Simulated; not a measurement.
**Na2Se (antifluorite): G0W0 against its settings**

Antifluorite Na2Se, relaxed with r2SCAN; one-shot G0W0 without spin-orbit coupling. Calculated for a static, non-magnetic cell.

```
CELL_PARAMETERS angstrom
0.00000 3.39101 3.39101
3.39101 0.00000 3.39101
3.39101 3.39101 0.00000
ATOMIC_POSITIONS crystal
Se 0.00000 0.00000 0.00000
Na 0.25000 0.25000 0.25000
Na 0.75000 0.75000 0.75000
```

Gaps are read over the mesh points alone. G0W0 here is at a finite number of bands, screening cutoff and k mesh, not at the basis limit.

| start | potentials | frequency model | mesh | empty bands | screening cutoff (eV) | Kohn-Sham gap (eV) | G0W0 gap (eV) | rough cost |
| --- | --- | --- | --- | --- | --- | --- | --- | --- |
| PBE | PAW | contour deformation | 4×4×4 | 126 | 80 | 2.09 | 3.48 | 10 core-seconds |
| PBE | PAW | contour deformation | 4×4×4 | 293 | 140 | 2.09 | 3.60 | 40 core-seconds |
| PBE | PAW | contour deformation | 4×4×4 | 538 | 210 | 2.09 | 3.65 | 3 core-minutes |
| HSE06 | PAW | contour deformation | 4×4×4 | 293 | 140 | 3.00 | 4.18 | 120 core-seconds |
| LDA | PAW | contour deformation | 4×4×4 | 293 | 140 | 1.86 | 3.45 | 50 core-seconds |
| r2SCAN | PAW | contour deformation | 4×4×4 | 293 | 140 | 2.66 | 3.97 | 50 core-seconds |
| PBE | PAW | Godby-Needs pole | 4×4×4 | 293 | 140 | 2.09 | 3.65 | 60 core-seconds |
| PBE | PAW | contour deformation | 6×6×6 | 126 | 80 | 2.09 | 3.49 | 70 core-seconds |
| PBE | norm-conserving | contour deformation | 4×4×4 | 293 | 140 | 2.09 | 3.57 | 110 core-seconds |

G0W0 moves the gap on the mesh from 2.09 eV (PBE) to 3.65 eV (direct at Γ). Renormalisation factors Z lie between 0.74 and 0.80.

Raising bands and cutoff together moves the gap by +0.12 eV (80 to 140 eV), then +0.05 eV (140 to 210 eV); the last step is still large, so the basis limit isn't reached. Starting from HSE06 (3.00 eV against PBE's 2.09 eV) gives 4.18 eV, +0.58 eV from G0W0@PBE at the same screening cutoff. Starting from LDA (1.86 eV against PBE's 2.09 eV) gives 3.45 eV, -0.15 eV from G0W0@PBE at the same screening cutoff. Starting from r2SCAN (2.66 eV against PBE's 2.09 eV) gives 3.97 eV, +0.37 eV from G0W0@PBE at the same screening cutoff. The Godby-Needs plasmon pole differs from contour deformation by +0.05 eV. A 6×6×6 mesh in place of 4×4×4 changes the opening over PBE by +0.01 eV (the gap on the mesh by +0.01 eV). Norm-conserving potentials (wave cutoff 1197 eV against 420 eV) shift the quasiparticle gap by -0.03 eV and the PBE gap by 0.00 eV. r2SCAN runs take a wave cutoff of 500 eV.

Hardware used for the timed runs behind this: 2 threads of AMD EPYC 9R45 (Zen 5). The hosts were shared, and the program was a development build.
